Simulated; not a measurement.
# Polymorphs of BeCd3S4

Method: DFT PBE, scalar-relativistic, plane waves, PAW. All cells share a 420 eV cutoff and Γ-centred k meshes spaced at most about 0.3 Å⁻¹ (2π included). No spin polarisation.

Energies over the elements count from the elements' standard structures at the same level, with no fitted energy shifts.

These are static total energies at zero pressure. The comparison covers the computed candidates alone. Kohn–Sham gaps at this level usually fall short of measured ones. The reference form of S is held partly by dispersion forces, which this level lacks.

Invented guesses were relaxed alike, and ends that match in structure were merged. ΔE counts from the first row. Coordination counts S atoms around Be and Cd (those within 1.25 times the shortest such distance or 1.15 times the sum of covalent radii). The ends were matched against large subsets of the Crystallography Open Database and the Materials Project, so a missing match doesn't prove that a structure is unreported.

```
#                         reached from  type and space group  atoms  Å³/atom  coordination  ΔE (meV/atom)  gap on mesh (eV)  in databases
1  a cell proposed by chemical analogy       Pmn2_1 (No. 31)     16     22.5    Be 4, Cd 4              0              1.66      no match
2                  VAg3O4 type (I-42m)       I-42m (No. 121)      8     22.5    Be 4, Cd 4              7              1.62      no match
3  a cell proposed by chemical analogy       P-43m (No. 215)      8     22.6    Be 4, Cd 4             26              1.64      no match
4  a cell proposed by chemical analogy       P-4m2 (No. 115)      8     22.7    Be 4, Cd 4             54              1.42      no match
5                TaCu3Se4 type (P-43m)       P-43m (No. 215)      8     29.8    Be 4, Cd 4            124              1.51      no match
```

The lowest: Space group Pmn2_1 (No. 31), orthorhombic, a = 7.965 Å, b = 6.909 Å, c = 6.543 Å. Be has 4 S at 2.13–2.14 Å; Cd on a site of symmetry 1 has 4 S at 2.54–2.56 Å; Cd on a site of symmetry m is surrounded by 4 S at 2.55–2.59 Å; around S on a site of symmetry m lie 1 Be at 2.13 Å and 3 Cd at 2.54–2.55 Å; S on a second site of symmetry m has 1 Be at 2.13 Å and 3 Cd at 2.56–2.57 Å; 1 more site not described. Its energy over the elements is −0.736 eV/atom. A negative formation energy is needed for stability but isn't enough: competing phases decide. An observed structure of this formula, if there is one, may be missing.

```cif
data_structure
_symmetry_space_group_name_H-M 'Pmn2_1'
_symmetry_Int_Tables_number 31
_cell_length_a 7.9645
_cell_length_b 6.9092
_cell_length_c 6.5433
_cell_angle_alpha 90.000
_cell_angle_beta 90.000
_cell_angle_gamma 90.000
_cell_volume 360.06
loop_
_atom_site_label
_atom_site_type_symbol
_atom_site_symmetry_multiplicity
_atom_site_Wyckoff_symbol
_atom_site_fract_x
_atom_site_fract_y
_atom_site_fract_z
_atom_site_occupancy
Be1 Be 2 a 0.00000 0.82700 0.99300 1
Cd1 Cd 4 b 0.74732 0.67217 0.49669 1
Cd2 Cd 2 a 0.00000 0.15095 0.49304 1
S1 S 2 a 0.00000 0.82102 0.31841 1
S2 S 2 a 0.00000 0.11771 0.88408 1
S3 S 4 b 0.22153 0.68264 0.88655 1
```

The second: Space group I-42m (No. 121), tetragonal, a = 5.667 Å, c = 11.203 Å. Be is surrounded by 4 S at 2.14 Å; Cd on a site of symmetry -4 is surrounded by 4 S at 2.55 Å; around Cd on a site of symmetry -42m lie 4 S at 2.58 Å; S is surrounded by 1 Be at 2.14 Å and 3 Cd at 2.55–2.58 Å. Counting S atoms around Be and Cd, the first and the second both have Be 4, Cd 4. Cells relaxed within their symmetry can be saddle points.

```xyz
8
Lattice="-2.8335 2.8335 5.6015 2.8335 -2.8335 5.6015 2.8335 2.8335 -5.6015" Properties=species:S:1:pos:R:3 pbc="T T T"
Be    0.0000    0.0000    0.0000
Cd    0.0000    2.8335    2.8007
Cd    0.0000    0.0000    5.6015
Cd    2.8335    0.0000    2.8007
S    -1.6002    1.6002    4.3583
S     1.6002    1.6002    6.8447
S     1.2333    1.2333    1.2432
S     1.6002   -1.6002    4.3583
```

Some structure types and database cells were kept out of the candidates from the start, so a known form may be missing.
